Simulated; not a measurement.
This log comes from an electronic-structure code, run on Al3GaN4, ordered on the zincblende lattice (P-4m2) with 8 atoms a cell. The geometry is the r2SCAN minimum.

The cell given to it:
```cif
data_structure
_symmetry_space_group_name_H-M 'P 1'
_symmetry_Int_Tables_number 1
_cell_length_a 3.1149
_cell_length_b 3.1149
_cell_length_c 8.7889
_cell_angle_alpha 90.000
_cell_angle_beta 90.000
_cell_angle_gamma 90.000
_cell_volume 85.27
loop_
_atom_site_label
_atom_site_type_symbol
_atom_site_fract_x
_atom_site_fract_y
_atom_site_fract_z
_atom_site_occupancy
Al1 Al 0.00000 0.00000 0.75377 1
N1 N 0.00000 0.50000 0.87677 1
Al2 Al 0.50000 0.50000 0.00000 1
N2 N 0.50000 0.00000 0.12323 1
Al3 Al 0.00000 0.00000 0.24623 1
N3 N 0.00000 0.50000 0.36780 1
Ga1 Ga 0.50000 0.50000 0.50000 1
N4 N 0.50000 0.00000 0.63220 1
```

What the program printed (shortened):
```
Pseudopotential: Al, paw, valence charge 3, recommended cutoff 500 eV (meta_gga)
Pseudopotential: N, paw, valence charge 5, recommended cutoff 500 eV (meta_gga)
Pseudopotential: Ga, paw, valence charge 13, recommended cutoff 500 eV (meta_gga)
Functional definition: r2SCAN
Crystal: 8 atoms, lattice volume = 85.274 Å³
Basis set: ecut = 500 eV, 2173 PW (Γ)
Bands: 29, of which v1, the nominal top of the filled ones, is band 21 counted from 1 (20 counted from 0)
Symmetry: 8 space group operations
k-points: 56 of 144 (irreducible under 2 space group operations, time reversal used)
preconditioner: auto → Resta (q_TF=auto, 2.425 Å⁻¹)  ε∞=3.7  [insulator: Δε(μ)=3.890 eV  ℏωp=26.1 eV]
SCF 1 converged in 10 iterations: F = -6961.670600 eV  dr2 = 1.53e-11
SCF 1 converged in 4 iterations: F = -6961.605892 eV  dr2 = 2.77e-8
SCF converged after 10 iterations
Free energy (F): -6961.670600 eV
Fermi energy:    7.508228 eV
--- Per-component energies (eV) ---
  E_band       = 6.176309
  E_kinetic    = 728.453738
  E_local      = -3516.520646
  E_nonlocal   = 639.271326
  E_hartree    = 1575.798993
  E_xc         = -418.272447
  E_vxc        = -501.016306
  E_paw        = -3944.560465
  E_vpaw       = -522.644764
  E_vtau       = 27.034834
  E_ewald      = -2024.889492
  E_core_change = -0.951652
--- Dielectric response (ions clamped): 3 representative field directions + reference, inside a basis on a mesh of 256 k-points ---
  ε∞ (high-frequency dielectric tensor):
        4.519736     0.000000     0.000000
        0.000000     4.519736     0.000000
        0.000000     0.000000     4.514776
  Born effective charges Z* (e; rows j = field, columns β = displacement):
    site 0:
         2.54894    0.00000    0.00000
         0.00000    2.50994    0.00000
         0.00000    0.00000    2.62837
    site 1:
        -2.55714    0.00000    0.00000
         0.00000   -2.56637    0.00000
         0.00000    0.00000   -2.66649
    site 2:
         2.54582    0.00000    0.00000
         0.00000    2.54582    0.00000
         0.00000    0.00000    2.68550
    site 3:
        -2.56637    0.00000    0.00000
         0.00000   -2.55714    0.00000
         0.00000    0.00000   -2.66649
    site 4:
         2.50994    0.00000    0.00000
         0.00000    2.54894    0.00000
         0.00000    0.00000    2.62837
    site 5:
        -2.66662    0.00000    0.00000
         0.00000   -2.45036    0.00000
         0.00000    0.00000   -2.48391
    site 6:
         2.63579    0.00000    0.00000
         0.00000    2.63579    0.00000
         0.00000    0.00000    2.35855
    site 7:
        -2.45036    0.00000    0.00000
         0.00000   -2.66662    0.00000
         0.00000    0.00000   -2.48391
  ε∞ is read to err by 2.2e-2, Z* by 2.0e-2 e
```

**Question.** Which of these blocks stood in the input: relax, gw, phonons, dielectric, magnetization (spin_orbit)?

**Answer.** dielectric. A response with clamped ions alone is the dielectric block.

**Question.** Which k mesh was typed?

**Answer.** 6×6×4, Γ-centred. This is one of several that fit.

**Question.** How were the bands filled?

**Answer.** Fixed occupations.

Command: `dft run input.yaml --threads 4 --pin off --max-ram 6451MiB --backend cpu --events-out ev --progress --plain --runs-dir out`. Wall time 60 s on 4 threads of Arm Neoverse V1 (shared host), load about 0.4 per core; peak host memory 1.4 GiB.

Simulation only: spin-unpolarised, and no claim that this is the phase found in nature.
